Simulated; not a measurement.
## Equation of state of cobalt, omega (AlB2-type)

All numbers below come from an electronic-structure code, DFT, BLYP, plane waves (420 eV) with PAW, scalar-relativistic. The PAW files were generated under PBE, with cores re-solved for the functional.

The cell is scaled uniformly from the relaxed one, with fractional coordinates and shape fixed. Energies are extrapolated to zero smearing, pressures are those at the given smearing. Magnetic state: spin not included. It is not the lowest magnetic state of this structure.

| V (Å³/atom) | E − E₀ (meV/atom) | P (GPa) |
| --- | --- | --- |
| 9.732 | 124.5 | 36.07 |
| 10.174 | 48.9 | 21.16 |
| 10.616 | 10.0 | 9.36 |
| 11.059 | 0.1 | 0.01 |
| 11.501 | 13.2 | -7.40 |
| 11.943 | 44.5 | -13.25 |
| 12.386 | 90.1 | -17.86 |

Question: Fit a third-order Birch-Murnaghan equation.

Answer: V₀ = 11.01 Å³/atom, B₀ = 211 GPa, B₀′ = 4.8.

Run times: 7 timed runs behind this (BLYP equation of state; inputs of 3 atoms) needed 2.1 to 2.9 s of wall time each (median 2.6 s), on 2 threads (processor not recorded). The program was a development build.
